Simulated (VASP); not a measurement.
**SiO2 in VASP: a PBE single point**

What does VASP give for SiO2 in the rutile structure, strained and with displaced atoms, the cell held fixed? Runs: PBE. The results are then set beside those of the unnamed code for the same cell.

Code: VASP 6.6.1. PAW datasets, plane waves. No spin polarisation and no zero-point or thermal motion.

### 1 The system as given

The symmetry is P1 (No. 1, triclinic); conventional cell a = 2.717 Å, b = 4.102 Å, c = 4.145 Å, α = 88.0°, β = 89.4°, γ = 88.9°, 7.69 Å³ an atom. Si has 6 O at 1.69–1.88 Å; Si has 6 O at 1.70–1.82 Å; O has 3 Si at 1.70–1.80 Å; O has 3 Si at 1.74–1.80 Å; O has 3 Si at 1.69–1.80 Å.

As a file:

```cif
data_structure
_symmetry_space_group_name_H-M 'P 1'
_symmetry_Int_Tables_number 1
_cell_length_a 4.1448
_cell_length_b 4.1022
_cell_length_c 2.7171
_cell_angle_alpha 91.072
_cell_angle_beta 90.633
_cell_angle_gamma 88.004
_cell_volume 46.16
loop_
_atom_site_label
_atom_site_type_symbol
_atom_site_fract_x
_atom_site_fract_y
_atom_site_fract_z
_atom_site_occupancy
Si1 Si 0.00600 0.01010 0.98850 1
Si2 Si 0.49400 0.49130 0.49190 1
O1 O 0.30780 0.31290 0.96760 1
O2 O 0.19570 0.80110 0.47480 1
O3 O 0.81900 0.19050 0.50220 1
O4 O 0.70000 0.68210 0.98910 1
```

### 2 PBE

File INCAR:

```
ENCUT = 520.000000
SIGMA = 0.020000
EDIFF = 1.00e-07
GGA = PE
PREC = Accurate
IBRION = -1
ISIF = 2
ISMEAR = -1
NBANDS = 25
NELM = 120
NSW = 0
LASPH = .TRUE.
LCHARG = .FALSE.
LWAVE = .FALSE.
LREAL = .FALSE.
```

File KPOINTS:

```
KPOINTS created by Atomic Simulation Environment
0
Gamma
6 6 8
0 0 0
```

File POSCAR:

```
Si O
 1.0000000000000000
     4.1440999999999999    0.0717000000000000   -0.0229000000000000
     0.0717000000000000    4.1013999999999999   -0.0389000000000000
    -0.0146000000000000   -0.0248000000000000    2.7168999999999999
 Si  O
   2   4
Cartesian
  0.0111566700000000  0.0173395400000000  2.6851253599999998
  2.0752298699999998  2.0382384999999998  1.3060189400000000
  1.2838619499999999  1.2814008399999999  2.6096520100000000
  0.8615071600000000  3.2878881900000003  1.2543397999999999
  3.4003446299999998  0.8275844400000000  1.3382616299999999
  2.9353357099999999  2.8232252600000001  2.6447220999999996
```

Potentials: the recommended PBE PAW datasets, 32 valence electrons in the neutral cell.

Launch:

```bash
mpirun -np 1 vasp_std
```

Printed to the terminal (iteration lines stand in OSZICAR):

```text
POSCAR found type information on POSCAR SiO
 POSCAR found :  2 types and       6 ions
 LDA part: xc-table for (Slater+PW92), standard interpolation
 POSCAR, INCAR and KPOINTS ok, starting setup
 FFT: planning ... GRIDC
 FFT: planning ... GRID_SOFT
 FFT: planning ... GRID
 WAVECAR not read
 entering main loop
```

OSZICAR:

```text
N       E                     dE             d eps       ncg     rms          rms(c)
DAV:   1     0.136773278548E+03    0.13677E+03   -0.17738E+04  7440   0.124E+03
DAV:   2    -0.437337115569E+02   -0.18051E+03   -0.17312E+03  9301   0.282E+02
DAV:   3    -0.506050966496E+02   -0.68714E+01   -0.68412E+01  9833   0.528E+01
DAV:   4    -0.506481846390E+02   -0.43088E-01   -0.43073E-01  8655   0.486E+00
DAV:   5    -0.506485180182E+02   -0.33338E-03   -0.33331E-03  9931   0.406E-01    0.179E+01
DAV:   6    -0.457967700748E+02    0.48517E+01   -0.13316E+01  9433   0.248E+01    0.827E+00
DAV:   7    -0.458296049563E+02   -0.32835E-01   -0.78661E-01  9651   0.525E+00    0.299E+00
DAV:   8    -0.458414827597E+02   -0.11878E-01   -0.27548E-02  9249   0.142E+00    0.112E+00
DAV:   9    -0.458477328820E+02   -0.62501E-02   -0.99214E-03  9824   0.878E-01    0.257E-01
DAV:  10    -0.458478995774E+02   -0.16670E-03   -0.54866E-04  9279   0.165E-01    0.153E-01
DAV:  11    -0.458479517188E+02   -0.52141E-04   -0.90009E-05  9528   0.854E-02    0.387E-02
DAV:  12    -0.458479608525E+02   -0.91336E-05   -0.12837E-05  9333   0.298E-02    0.584E-03
DAV:  13    -0.458479618068E+02   -0.95434E-06   -0.33200E-06  9688   0.151E-02    0.438E-03
DAV:  14    -0.458479617656E+02    0.41269E-07   -0.45898E-07  9516   0.726E-03
   1 F= -.45847962E+02 E0= -.45847962E+02  d E =-.102568E-12
```

From OUTCAR:

```text
k-points           NKPTS =    148   k-points in BZ     NKDIM =    148   number of bands    NBANDS=     25

   NELECT =      32.0000    total number of electrons

   dimension x,y,z NGX =    32 NGY =   32 NGZ =   20
   dimension x,y,z NGXF=    64 NGYF=   64 NGZF=   40

  energy-cutoff  :      520.00
  volume of cell :       46.16
      direct lattice vectors                 reciprocal lattice vectors
     4.144100000  0.071700000 -0.022900000     0.241386679 -0.004207944  0.001258747
     0.071700000  4.101400000 -0.038900000    -0.004207944  0.243913649  0.002203844
    -0.014600000 -0.024800000  2.716900000     0.001974333  0.003456836  0.368108710

 k-points in reciprocal lattice and weights: KPOINTS created by Atomic Simulation Env
   0.00000000  0.00000000  0.00000000       0.003
   0.16666667 -0.00000000  0.00000000       0.007
   0.33333333 -0.00000000  0.00000000       0.007
   0.50000000 -0.00000000 -0.00000000       0.003
  -0.00000000  0.16666667 -0.00000000       0.007
   0.16666667  0.16666667 -0.00000000       0.007
   0.33333333  0.16666667  0.00000000       0.007
   0.50000000  0.16666667  0.00000000       0.007
[... 140 more k-points ...]

 E-fermi :   9.0057

 k-point     1 :       0.0000    0.0000    0.0000
  band No.  band energies     occupation
      1     -14.3683      2.00000
      2     -10.9097      2.00000
      3     -10.5297      2.00000
      4      -9.8054      2.00000
      5      -2.3867      2.00000
      6       1.7939      2.00000
      7       1.9824      2.00000
      8       2.3717      2.00000
      9       2.5588      2.00000
     10       3.2690      2.00000
     11       4.5613      2.00000
     12       5.1073      2.00000
     13       6.0810      2.00000
     14       7.4515      2.00000
     15       7.6247      2.00000
     16       8.5206      2.00000
     17      13.9133      0.00000
     18      14.5688      0.00000
     19      16.4302      0.00000
     20      16.7102      0.00000
     21      19.8018      0.00000
     22      19.9419      0.00000
     23      22.4054      0.00000
     24      23.2914      0.00000
     25      24.1778      0.00000

 k-point     2 :       0.1667   -0.0000    0.0000
  band No.  band energies     occupation
      1     -14.2232      2.00000
      2     -11.4014      2.00000
      3     -10.4030      2.00000
      4      -9.6689      2.00000
      5      -2.1965      2.00000
      6       1.2506      2.00000
      7       1.9481      2.00000
      8       2.4965      2.00000
      9       2.9147      2.00000
     10       3.8878      2.00000
     11       4.3678      2.00000
     12       5.1643      2.00000
     13       6.0768      2.00000
     14       6.8958      2.00000
     15       7.5503      2.00000
     16       8.2930      2.00000
     17      14.3128      0.00000
     18      14.8451      0.00000
     19      16.4793      0.00000
     20      16.8245      0.00000
     21      20.0691      0.00000
     22      20.2963      0.00000
     23      21.8953      0.00000
     24      22.5480      0.00000
     25      23.9761      0.00000

 k-point     3 :       0.3333   -0.0000    0.0000
  band No.  band energies     occupation
      1     -13.8048      2.00000
      2     -12.2400      2.00000
      3     -10.2368      2.00000
      4      -9.5802      2.00000
      5      -1.6916      2.00000
      6       0.1577      2.00000
      7       2.6167      2.00000
      8       2.8087      2.00000
      9       3.6899      2.00000
     10       3.9804      2.00000
     11       4.4449      2.00000
     12       5.2909      2.00000
     13       5.6493      2.00000
     14       6.0412      2.00000
     15       7.3368      2.00000
     16       7.8329      2.00000
     17      15.0755      0.00000
     18      15.5350      0.00000
     19      16.7293      0.00000
     20      17.1351      0.00000
     21      20.0157      0.00000
     22      20.6170      0.00000
     23      21.0038      0.00000
     24      22.4792      0.00000
     25      23.1853      0.00000

[... the tables of k-points 4 to 148 left out ...]

  Total        5.5409319      6.4103256      1.8872962     -3.1787843      0.8924089      0.8115561
  in kB      192.3262264    222.5029606     65.5082141   -110.3358799     30.9755909     28.1691815
  external PRESSURE =     160.1124671 kB  Pullay stress =       0.0000000 kB

 POSITION                                       TOTAL-FORCE (eV/Angst)
 -----------------------------------------------------------------------------------
      0.01116      0.01734      2.68513         0.010381     -2.051825      0.137177
      2.07523      2.03824      1.30602         1.786185      1.700635     -0.826091
      1.28386      1.28140      2.60965        -0.623290     -1.639654      1.312915
      0.86151      3.28789      1.25434         0.415973      0.323725      0.459775
      3.40034      0.82758      1.33826        -1.596135      0.923363     -1.188335
      2.93534      2.82323      2.64472         0.006886      0.743756      0.104558
 -----------------------------------------------------------------------------------
    total drift:                                0.000011     -0.000468      0.000111

  FREE ENERGIE OF THE ION-ELECTRON SYSTEM (eV)
  ---------------------------------------------------
  free  energy   TOTEN  =       -45.8479617656 eV

  energy  without entropy=      -45.8479617656  energy(sigma->0) =      -45.84796177
```

Hardware: 1 MPI rank of Intel Xeon Platinum 8488C, shared host.

Gap with PBE: 5.39 eV, direct (Γ) among the points of the k mesh. Pressure: 16.01 GPa, and the largest force is 2.601 eV/Å, on atom 2 (Si).

### 3 What came out

| level | gap (eV) | pressure (GPa) | largest force (eV/Å) | unnamed code: gap (eV) | unnamed code: pressure (GPa) | unnamed code: force (eV/Å) |
| --- | --- | --- | --- | --- | --- | --- |
| PBE | 5.39* | 16.01 | 2.601 | 5.40 | 15.82 | 2.597 |

A star marks a gap among the mesh's points alone.

What this shows: Forces up to 2.60 eV/Å (PBE) show atoms off their equilibrium places at that level. Each program uses its own PAW datasets and cutoff.

Cost: the PBE single point behind this (6 atoms in its input) took 73 s of wall time on one MPI rank of Intel Xeon Platinum 8488C. The machine was shared with other jobs, which can slow a run.
